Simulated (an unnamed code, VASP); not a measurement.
TlBr: VASP beside the unnamed code

Contents of POSCAR:

```
TlBr
1.0
    4.0312601166      0.0000000000      0.0000000000
    0.0000000000      3.9949064678      0.0000000000
    0.0000000000      0.0000000000      3.9949064678
Tl Br
1 1
Direct
    0.0000000000      0.0000000000      0.0000000000
    0.5000000000      0.5000000000      0.5000000000
```

Contents of INCAR.step1:

```
SYSTEM = TlBr
  PREC = Accurate
  ENCUT = 520
  EDIFF = 1E-5
  ISMEAR = 0
  SIGMA = 0.01
  LREAL = .False.
  LASPH = .True.
  NELM = 100
  ALGO = Normal
  ISIF = 2
  LWAVE = .True.
  LCHARG = .False.
  NBANDS = 17
  GGA = PE
```

File INCAR.step2:

```
SYSTEM = TlBr
  PREC = Accurate
  ENCUT = 520
  EDIFF = 1E-6
  ISMEAR = 0
  SIGMA = 0.01
  LREAL = .False.
  LASPH = .True.
  NELM = 100
  ALGO = Normal
  ISIF = 2
  LWAVE = .False.
  LCHARG = .False.
  GGA = PE
  LHFCALC = .True.
  HFSCREEN = 0.2079
  PRECFOCK = Normal
  NBANDS = 17
  ISTART = 1
```

Contents of KPOINTS:

```
regular mesh
0
Gamma
  4 4 4
  0 0 0
```

Input for the unnamed code:

```yaml
crystal:
  lattice:
    - [4.0312601166, 0.0, 0.0]
    - [0.0, 3.9949064678, 0.0]
    - [0.0, 0.0, 3.9949064678]
  atoms:
    - { symbol: Tl, position: [0.0, 0.0, 0.0] }
    - { symbol: Br, position: [0.5, 0.5, 0.5] }
kpoints:
  mp_grid: { grid: [4, 4, 4] }
  band_path:
    path:
      - [0.0, 0.0, 0.0]
      - [0.0, 0.5, 0.0]
      - [0.5, 0.5, 0.0]
      - [0.5, 0.5, 0.5]
      - [0.5, 0.0, 0.0]
      - [0.0, 0.0, 0.5]
    npoints: 1
hamiltonian:
  xc: hse06
scf:
  occupations: { method: fixed }
  n_extra_bands: 4
output:
  forces: true
  stress: true
  eigenvalues: true
  write_density: true
  write_potential: true
  elf: true
  volumetric_format: npy
```

Change from the starting cell: uniaxial_x strain +0.9%.

Alike in both runs: task single point; functional HSE06; k mesh 4 × 4 × 4; no spin polarisation.

```csv
,VASP,unnamed code
version,VASP 6.6.1,unnamed code
potentials or method,"VASP PAW PBE potentials, release 64 (Tl_d, Br)","plane waves, PAW"
plane-wave cutoff (eV),520,420
occupations,"gaussian, width 0.01 eV",fixed
valence electrons in the cell,20,20
```

The unnamed code gave:

```
gap on the k mesh at the Fermi level (eV)       : 2.57
pressure (GPa)                                  : 0.5
largest component of the traceless stress (GPa) : 0.16
```

Which values does VASP return?

gap on the k mesh at the Fermi level (eV): 2.58; pressure (GPa): 0.5; largest component of the traceless stress (GPa): 0.16.

The unnamed code warned: «stress_exchange_threshold_loose».

Caveats: the PAW data sets were made with another functional, which shifts forces and pressure a little (VASP); spin-orbit coupling is left out, which as a rule narrows the gap of such compounds by several tenths of an eV. A k mesh can miss the band edges.

Time and hardware:

- unnamed code: 78 s of wall time on 4 threads (processor not recorded), started by `dft run input.yaml --threads 4 --pin off --max-ram 3686MiB --backend cpu --events-out ev --progress --plain --runs-dir out`.

Each run was timed once on a shared host, so it is rough. A time includes anything else that the run computed. The unnamed code was a development build.
